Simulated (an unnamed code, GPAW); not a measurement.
SiS₂: PBE in single-zeta orbitals, run from Python

These are simulated results from GPAW 26.7.0, not measurements. The cell was built from a prototype and was relaxed with r2SCAN in plane waves (unnamed code). It may be hypothetical. It is a single sheet, repeated along a and b, with vacuum along c. All runs are without spin polarisation.

In-plane lattice: a = 3.230 Å, b = 3.230 Å, γ = 120.0°; thickness between the outer nuclei 2.89 Å. Si is surrounded by 6 S at 2.36 Å; S is surrounded by 3 Si at 2.36 Å.

The basis is minimal: single zeta, one radial function for each shell that the log's basis lists. It describes the filled bands fairly and the empty ones poorly.

The script, run.py:

```python
import json
from ase import Atoms
from gpaw import GPAW, PW, FermiDirac

atoms = Atoms(['Si', 'S', 'S'],
              cell=[[3.230352, -0.0, 0.0], [-1.615176, 2.797567, 0.0], [0.0, 0.0, 29.369376]],
              scaled_positions=[[0.333333, 0.666667, 0.306442], [0.666667, 0.333333, 0.355724], [0.666667, 0.333333, 0.257159]],
              pbc=True)
calc = GPAW(mode='lcao', basis='sz(dzp)', h=0.2, xc='PBE', kpts={'size': (6, 6, 1), 'gamma': True},
            occupations=FermiDirac(0.02), maxiter=100, legacy_gpaw=True, txt='gpaw.txt')
atoms.calc = calc
res = {'energy': atoms.get_potential_energy(force_consistent=True)}
res['electrons'] = calc.get_number_of_electrons()
res['k'] = calc.get_ibz_k_points().tolist()
res['levels'] = [calc.get_eigenvalues(kpt=i).tolist() for i in range(len(res['k']))]
points = [[0.0, 0.0, 0.0], [0.5, 0.0, 0.0], [0.333333, 0.333333, 0.0], [0.0, 0.5, 0.0]]
bands = calc.fixed_density(kpts=points, symmetry='off', txt='bands.txt')
res['points'] = [bands.get_eigenvalues(kpt=i).tolist() for i in range(len(points))]
json.dump(res, open('results.json', 'w'))
print('free energy (eV):', round(res['energy'], 5))
```

Command: `python run.py`.

The log gpaw.txt, trimmed of paths, versions and times, then the last line on the terminal. An iter line gives the energy in eV and the logarithms of the changes of orbitals (plane waves alone) and density (c: converged):

```
___ ___ ___ _ _ _
 |   |   |_  | | | |

 | | | | | . | | | |

 |__ |  _|___|_____|  26.7.0
 |___|_|

Input parameters:
  basis: sz(dzp)
  h: 0.2
  kpts: {gamma: True,
         size: (6, 6, 1)}
  maxiter: 100
  mode: lcao
  occupations: {fixmagmom: False,
                name: fermi-dirac,
                width: 0.02}
  xc: PBE

System changes: positions, numbers, cell, pbc, initial_charges, initial_magmoms

Initialize ...

species:
  Si:
    name:    Silicon
    Z:       14.0
    valence: 4
    core:    10
    charge:  0.0  # [|e|]
    compensation charges:
      type: gauss
      rc: 0.33  # [Å]
      lmax: 2
    cutoffs:
      filter: 1.86  # [Å]
      core: 2.06  # [Å]
    projectors
    | kind |    occ | energy [eV] | rcut [Å] |

    |------|--------|-------------|----------|

    |   3s |  2.000 |     -10.812 |    1.058 |

    |   3p |  2.000 |      -4.081 |    1.058 |

    |    s |        |      16.399 |    1.058 |

    |    p |        |      23.130 |    1.058 |

    |    d |        |       0.000 |    1.058 |

    LCAO basis set for Si:
      Name: sz(dzp)
      Number of radial functions: 2
      Number of spherical harmonics: 4
        l=0, rc=6.8594 Bohr: 3s-sz confined orbital
        l=1, rc=9.0625 Bohr: 3p-sz confined orbital
      Number of RI-basis functions 0

  S:
    name:    Sulfur
    Z:       16.0
    valence: 6
    core:    10
    charge:  0.0  # [|e|]
    compensation charges:
      type: gauss
      rc: 0.24  # [Å]
      lmax: 2
    cutoffs:
      filter: 1.77  # [Å]
      core: 1.66  # [Å]
    projectors
    | kind |    occ | energy [eV] | rcut [Å] |

    |------|--------|-------------|----------|

    |   3s |  2.000 |     -17.254 |    0.974 |

    |   3p |  4.000 |      -7.008 |    0.979 |

    |    s |        |       9.957 |    0.974 |

    |    p |        |      20.203 |    0.979 |

    |    d |        |       0.000 |    0.900 |

    LCAO basis set for S:
      Name: sz(dzp)
      Number of radial functions: 2
      Number of spherical harmonics: 4
        l=0, rc=5.5156 Bohr: 3s-sz confined orbital
        l=1, rc=6.9375 Bohr: 3p-sz confined orbital
      Number of RI-basis functions 0

Reference energy: -29601.584045  # eV

Spin-paired calculation

Convergence criteria:
 Maximum [total energy] change in last 3 cyles: 0.0005 eV / valence electron
 Maximum integral of absolute [dens]ity change: 0.0001 electrons / valence electron
 Maximum integral of absolute [eigenst]ate change: 4e-08 eV^2 / valence electron
 Maximum number of scf [iter]ations: 100
 (Square brackets indicate name in SCF output, whereas a 'c' in
 the SCF output indicates the quantity has converged.)

Symmetries present (total): 1

  ( 1  0  0)
  ( 0  1  0)
  ( 0  0  1)

36 k-points: 6 x 6 x 1 Monkhorst-Pack grid + [1/12,1/12,0.000000]
20 k-points in the irreducible part of the Brillouin zone
       k-points in crystal coordinates                weights
   0:     0.00000000    0.00000000    0.00000000          1/36
   1:     0.00000000    0.16666667    0.00000000          2/36
   2:     0.00000000    0.33333333    0.00000000          2/36
   3:     0.00000000    0.50000000    0.00000000          1/36
   4:     0.16666667   -0.33333333    0.00000000          2/36
   5:     0.16666667   -0.16666667    0.00000000          2/36
   6:     0.16666667    0.00000000    0.00000000          2/36
   7:     0.16666667    0.16666667    0.00000000          2/36
   8:     0.16666667    0.33333333    0.00000000          2/36
   9:     0.16666667    0.50000000    0.00000000          2/36
          ...
  19:     0.50000000    0.50000000    0.00000000          1/36

Wave functions: LCAO
  Diagonalizer: Serial LAPACK
  Atomic Correction: dense with blas
  Data-type: complex

Occupation numbers: Fermi-Dirac:
  width: 0.0200  # eV

Eigensolver
   LCAO using direct dense diagonalizer

Densities:
  Coarse grid: 12*12*148 grid
  Fine grid: 24*24*296 grid
  Total Charge: 0.000000

Density mixing:
  Method: separate
  Backend: msr1
  Linear mixing parameter: 0.05
  old densities: 10
  Width of damping distribution: 1.1
  Damping of long wavelength oscillations: 20

Hamiltonian:
  XC and Coulomb potentials evaluated on a 24*24*296 grid
  Using the PBE Exchange-Correlation functional
  Interpolation: tri-quintic (5. degree polynomial)
  Poisson solver: FastPoissonSolver using
    Stencil: 8*3+1=25 point O(h^6) finite-difference Laplacian
    FFT axes: [np.int64(0), np.int64(1), np.int64(2)]
    FST axes: []

XC parameters: PBE with 2 nearest neighbor stencil

Total number of cores used: 1

Number of atoms: 3
Number of atomic orbitals: 12
Number of bands in calculation: 12
Number of valence electrons: 16
Bands to converge: occupied
Positions:
   0 Si    -0.000002    1.865046    9.000010    ( 0.0000,  0.0000,  0.0000)
   1 S      1.615178    0.932521   10.447392    ( 0.0000,  0.0000,  0.0000)
   2 S      1.615178    0.932521    7.552599    ( 0.0000,  0.0000,  0.0000)

Unit cell:
           periodic     x           y           z      points  spacing
  1. axis:    yes    3.230352   -0.000000    0.000000    12     0.2331
  2. axis:    yes   -1.615176    2.797567    0.000000    12     0.2331
  3. axis:    yes    0.000000    0.000000   29.369376   148     0.1984

  Lengths:   3.230352   3.230352  29.369376
  Angles:   90.000000  90.000000 119.999999

Effective grid spacing dv^(1/3) = 0.2318

iter:   1   -10.118956        c
iter:   2    -9.777555        c -0.95
iter:   3    -8.768201        c -1.02
iter:   4    -8.746873        c -1.58
iter:   5    -8.738192        c -1.85
iter:   6    -8.738052        c -2.87
iter:   7    -8.738055c       c -3.16
iter:   8    -8.738031c       c -3.31
iter:   9    -8.738031c       c -4.42c

Converged after 9 iterations.

Energy contributions relative to reference atoms: (reference = -29601.584045)

Kinetic:        +55.166406
Potential:      -45.722020
External:        +0.000000
XC:             -18.479919
Entropy (-ST):   -0.000003
Local:           +0.297503
SIC:             +0.000000
--------------------------
Free energy:     -8.738032
Extrapolated:    -8.738031

Showing only first 2 kpts
 Kpt  Band  Eigenvalues  Occupancy
  0     6     -3.85143    1.99990
  0     7     -3.84892    1.99989
  0     8     -2.53887    0.00000
  0     9     -0.09303    0.00000

  1     6     -5.44249    2.00000
  1     7     -4.20692    2.00000
  1     8     -1.81953    0.00000
  1     9     -0.18845    0.00000

Fermi level: -3.65241

Gap: 0.402 eV
Transition (v -> c):
  (s=0, k=0, n=7, [0.00, 0.00, 0.00]) -> (s=0, k=16, n=8, [0.50, 0.00, 0.00])
Direct/indirect transitions are different
Direct gap: 0.918 eV
Transition at: (s=0, k=16, n=7, [0.50, 0.00, 0.00])

free energy (eV): -8.73803
```

The gap in the log is over the mesh alone; results.json adds the listed points. PBE in single-zeta orbitals gives a gap of 0.40 eV. On the same cell, plane-wave PBE (unnamed code, 12×12×1 k points and the special points) gives a gap of 0.18 eV and r2SCAN a gap of 0.47 eV; on shared hosts these took about 14 and 40 core-seconds on the 3-atom cell. Semilocal gaps usually lie below measured ones.
